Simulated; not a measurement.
Calculated with an electronic-structure code: Cs2SnBr6, single run

input.yaml:

```yaml
crystal:
  lattice:
    - [0.0, 5.322036, 5.322036]
    - [5.322036, 0.0, 5.322036]
    - [5.322036, 5.322036, 0.0]
  atoms:
    - { symbol: Sn, position: [0.0, 0.0, 0.0] }
    - { symbol: Cs, position: [0.25, 0.25, 0.25] }
    - { symbol: Cs, position: [0.75, 0.75, 0.75] }
    - { symbol: Br, position: [0.765, 0.235, 0.235] }
    - { symbol: Br, position: [0.235, 0.765, 0.235] }
    - { symbol: Br, position: [0.235, 0.765, 0.765] }
    - { symbol: Br, position: [0.765, 0.235, 0.765] }
    - { symbol: Br, position: [0.235, 0.235, 0.765] }
    - { symbol: Br, position: [0.765, 0.765, 0.235] }
  symmetry: { tolerance: 0.0003 }
kpoints:
  mp_grid: { grid: [3, 3, 3], shift: [0, 0, 0] }
magnetization:
  spin_polarized: false
scf:
  occupations: { method: fermi_dirac }
hamiltonian:
  pseudopotentials: { kind: paw }
  xc: r2scan
basis:
  ecutwfc: 500
  xc_grid: 4
output:
  forces: true
  stress: true
  eigenvalues: true
```

The command:

```bash
dft run input.yaml --threads 1 --pin off --max-ram 2560MiB --backend cpu --events-out ev --progress --plain --runs-dir out
```

Origin of the cell: a known structure type with other elements, at an estimated volume, so it need not be a known compound.

The smearing width isn't typed, so it takes its default of 0.1 eV.

Output (shortened):

```
SCF iter   1: F=—  HF=-34180.008588 eV  Δρ=3.39e-3  dr2=5.37e-2  dr2_τ=3.30e-2
SCF iter   2: F=—  HF=-34180.081602 eV  Δρ=1.76e-3  dr2=9.49e-3  dr2_τ=3.08e-4  defer=5
SCF iter   3: F=—  HF=-34180.081177 eV  Δρ=3.62e-4  dr2=3.98e-4  dr2_τ=3.40e-5  defer=1
SCF iter   4: F=—  HF=-34180.081204 eV  Δρ=8.74e-5  dr2=1.97e-5  dr2_τ=1.05e-6  defer=1
SCF iter   5: F=—  HF=-34180.081145 eV  Δρ=1.76e-5  dr2=1.36e-6  dr2_τ=6.05e-8  defer=1
SCF iter   6: F=-34180.081145 eV  HF=-34180.081145 eV  Δρ=4.25e-6  dr2=8.21e-8  dr2_τ=3.58e-9
SCF 1 converged in 6 iterations: F = -34180.081145 eV  dr2 = 8.21e-8
SCF converged after 6 iterations
Free energy (F): -34180.081145 eV
Harris-Foulkes:  -34180.081145 eV  (|F-HF|=2.95e-8)
Internal energy: -34180.081143 eV  (E = F + TS)
E sigma→0 (E₀):  -34180.081144 eV
Entropy (-TS):   -0.000002 eV (-0.000 meV/atom)
Fermi energy:    4.459174 eV
--- Per-component energies (eV) ---
  E_band       = -376.624064
  E_kinetic    = 1288.409355
  E_local      = -3671.696544  (includes V_loc(G=0)·N_el)
  E_nonlocal   = 450.441684
  E_hartree    = 1527.618692
  E_xc         = -2208.487984
  E_vxc        = -1072.087466  (∫ρ·V_xc dr)
  E_paw        = -27976.194000  (= ΣΔE_a)
  E_vpaw       = -480.904217  (= ΣTr[D̂ρ^β])
  E_aug_tail   = -0.000001  (compensation charges beyond the density's cutoff)
  E_vtau       = 53.980114  (kinetic-family band-sum trace: ∫τ·v_τ [+ j·A + Jᵃ·Aᵃ] dr)
  E_ewald      = -3590.058261
  E_core_change = -0.114084  (= ΣΔE_core)
  E_smearing   = -0.000002  (= −TS)
  Σ components = -34180.081145   (vs F -34180.081145, Δ=0.00e0)
--- Forces (eV/Å), atoms counted from 1 ---
  atom   1  Sn     0.000000    -0.000000     0.000000
  atom   2  Cs     0.000000    -0.000000    -0.000000
  atom   3  Cs     0.000000    -0.000000    -0.000000
  atom   4  Br     1.478305    -0.000000     0.000000
  atom   5  Br     0.000000     1.478305    -0.000000
  atom   6  Br    -1.478305     0.000000    -0.000000
  atom   7  Br    -0.000000    -1.478305     0.000000
  atom   8  Br    -0.000000    -0.000000     1.478305
  atom   9  Br     0.000000     0.000000    -1.478305
  max |Σ_I F_I| component: 6.66e-16 eV/Å
--- Stress (GPa, compression-positive) ---
        4.839300      -0.000000       0.000000
        0.000000       4.839300       0.000000
        0.000000       0.000000       4.839300
  P = ⅓ Tr σ = 4.8393 GPa (48.393 kbar)
```

Time: 11 s on 1 thread of Intel(R) Xeon(R) Platinum 8488C (Sapphire Rapids), on a shared host, peak memory 1.5 GiB, from the program's own first density.
